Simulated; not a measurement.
Two free-standing sheets computed with an electronic-structure code: CdF2 (2H monolayer, relaxed with r2SCAN, a = 3.284 Å); TiS2 (1T monolayer, relaxed with r2SCAN, a = 3.425 Å). Levels count from the vacuum; they are Kohn-Sham or hybrid levels of free sheets, without interface dipoles, strain from stacking or quasiparticle shifts. Computed values alone, no measurements; non-magnetic cells, some hypothetical.

```csv
level,CdF2 valence top (eV),CdF2 conduction bottom (eV),TiS2 valence top (eV),TiS2 conduction bottom (eV)
r2SCAN,-10.17,-6.52,-6.12,-5.77
HSE06,-11.25,-6.20,-6.35,-5.51
PBE0,-11.67,-5.85,-6.67,-5.17
```

Q: Work out the band offsets of the pair with HSE06.

A: Valence offset: -6.35 − (-11.25) = 4.90 eV, with TiS2 on top. Conduction offset: |-6.20 − (-5.51)| = 0.69 eV, with CdF2 lower.

Q: Which type of alignment is that, and where do carriers collect?

A: Type II: holes collect in TiS2 and electrons in CdF2, across an interlayer gap of -6.20 − (-6.35) = 0.15 eV. The levels disagree: r2SCAN type III, HSE06 type II, PBE0 type II.

Q: What is the lattice mismatch?

A: (3.425 − 3.284)/3.284 = +4.3 %, so a stack forms a moiré pattern or strains both layers.

Q: Do the edges of CdF2 straddle the water redox levels at pH 0, −4.44 and −5.67 eV?

A: The conduction bottom, -6.20 eV, lies 1.76 eV below H⁺/H₂, and the valence top, -11.25 eV, 5.58 eV below O₂/H₂O: no.

Spin-orbit coupling is left out.

Where an edge lies off the special points, it is a point of the mesh or the k point where a search put PBE's edge or least direct gap, reused for the other functionals, whose own edges may lie a little apart.

The meshes of the hybrids are coarse, so their gaps aren't converged to the digits shown.

For some runs the program warns that the potential is rough where the density is thin, which bears on empty states near the vacuum.

Cost: 12 timed runs behind this (inputs of 3 atoms) needed 3.7 to 39 s of wall time each (median 14 s), on 2 threads of AMD EPYC 7R13 (Zen 3), plus one NVIDIA H100 GPU for 8 of the runs. For example: PBE band structure (2 runs), 3.7 to 6.8 s each on 2 threads; r2SCAN single point (2 runs), 8 to 13 s each on 2 threads; PBE relaxation (2 runs), 15 to 32 s each on one NVIDIA H100 GPU, with 2 threads; PBE0 single point (2 runs), 25 to 39 s each on one NVIDIA H100 GPU, with 2 threads. Each time covers all that its run computed. The hosts were shared, so the times are rough. The program was a development build.
